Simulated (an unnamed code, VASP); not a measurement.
# H10CO5: VASP beside the unnamed code

```
O H C
1.0
     5.65665    0.00000    0.00000
     0.00000    5.65665    0.00000
     0.00000    0.00000    5.65665
O H C
5 10 1
Direct
  0.30684 0.51985 0.27091
  0.11029 0.96452 0.18559
  0.75559 0.91542 0.71736
  0.31944 0.13664 0.59165
  0.88054 0.49764 0.97810
  0.17671 0.44724 0.18210
  0.32232 0.41930 0.41282
  0.17019 0.00182 0.02864
  0.16415 0.80053 0.21507
  0.90262 0.96696 0.64367
  0.80257 0.77785 0.81328
  0.46818 0.05270 0.62501
  0.26286 0.06717 0.44103
  0.54041 0.40383 0.91264
  0.72804 0.19638 0.10112
  0.71169 0.36204 0.99786
```

Alike in both runs: functional PBE; dispersion D3(BJ); k mesh 1 × 1 × 1; occupations fermi-dirac, width 0.02 eV; no spin polarisation.

The unnamed code relaxed the structure, and its values are those at the end. VASP's run is a single point on that final structure, the one shown.

|  | VASP | unnamed code |
| --- | --- | --- |
| version | VASP 6.6.1 | unnamed code |
| potentials or method | VASP PAW PBE potentials, release 64 (O, H, C) | scalar-relativistic, plane waves, PAW |
| plane-wave cutoff (eV) | 520 | 420 |
| valence electrons in the cell | 44 | 44 |

VASP gave:

```
gap on the k mesh at the Fermi level (eV) : 4.10
rms of the force components (eV/Å)        : 0.056
dispersion energy (meV/atom)              : -33.9
```

Estimate the unnamed code's values.

gap on the k mesh at the Fermi level (eV): 4.10; rms of the force components (eV/Å): 0.085; dispersion energy (meV/atom): -33.9.

The unnamed code warned: «xc_potential_rough_in_thin_density».

Caveats: the standard files for N, O and F lose accuracy on very short bonds. PBE gaps usually lie below the measured ones, often by a third to a half.

Time and hardware:

- unnamed code: 16 s of wall time on 1 thread of an Arm Neoverse V2, started by `dft run input.yaml --threads 1 --pin off --max-ram 3072MiB --backend cpu --events-out ev --progress --plain --runs-dir out`.

Each time is that of a single run on a host shared with other jobs, which can slow it. The unnamed code's time covers its whole relaxation, of 15 steps. The unnamed code was a development build.
